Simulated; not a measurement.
## Structure optimisation: chromium, A15

All numbers below come from DFT, PBE, plane waves (420 eV) with PAW, scalar-relativistic.

k-point mesh 6×6×6, Fermi-Dirac smearing 0.1 eV, no spin polarisation. Cell and atoms relax.

Starting structure:

```
Cr
1.0
     4.57791    0.00000    0.00000
     0.00000    4.57791    0.00000
     0.00000    0.00000    4.57791
Cr
8
Direct
  0.00000 0.00000 0.00000
  0.50000 0.50000 0.50000
  0.25000 0.00000 0.50000
  0.75000 0.00000 0.50000
  0.50000 0.25000 0.00000
  0.50000 0.75000 0.00000
  0.00000 0.50000 0.25000
  0.00000 0.50000 0.75000
```

What cell does the relaxation end in?

Pm-3n with a = 4.542 Å; 11.71 Å³ per atom against 11.99 at the start (-2.3 %).

How much energy does the relaxation gain?

5.0 meV per atom.

Spin polarisation is off here; a magnetic state may lie lower.

Run time: the PBE relaxation behind this (8 atoms in its input) took 25 s of wall time on 2 threads (processor not recorded). The program was a development build.
